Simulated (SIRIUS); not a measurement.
Runs of SIRIUS 7.10.0 on TePt. The structure is cubic, space group Pm-3m (No. 221). Conventional cell: a = 3.559 Å, b = 3.559 Å, c = 3.559 Å, α = 90.00°, β = 90.00°, γ = 90.00°. Around Pt (site symmetry m-3m) lie 8 Te at 3.08 Å. Around Te (site symmetry m-3m) lie 8 Pt at 3.08 Å. Measurements of this composition are mostly on another form, of space group No. 166.

```csv
level,gap on the mesh (eV),pressure (GPa)
PBEsol,none,-14.4
KT2,none,(a)
BLYP,none,(b)
PW91,none,(c)
RPBE,none,-7.5
N12,none,-13.6
AM05,none,-14.8
LDA,none,-16.3
```

Alike in all rows: task single point; potentials or basis PseudoDojo 0.4.1 PBE standard (scalar relativistic); no spin polarisation; cell as given; k mesh 7 × 7 × 7; cutoff (eV) 1152; smearing fermi-dirac 0.05 eV.

Task: Estimate the missing entries.

Result: (a) -16.1; (b) -1.9; (c) -9.3.

Caveats: the potentials were made for another functional, which shifts forces and pressure.

A k mesh can miss the band edges, and the runs leave out spin-orbit coupling on Pt, Te.

A gap of «none» marks a metal or a gap under the smearing width.

Runs at the PBE level aren't shown here.

Run times: 8 timed runs behind this (inputs of 2 atoms) took 54 to 58 s of wall time each (median 56 s), on one thread of Arm Neoverse V2. Of these: BLYP single point, 54 s; KT2 single point, 55 s; RPBE single point, 56 s; N12 single point, 58 s. This isn't a like-for-like benchmark. The hosts were shared, so the times are rough.
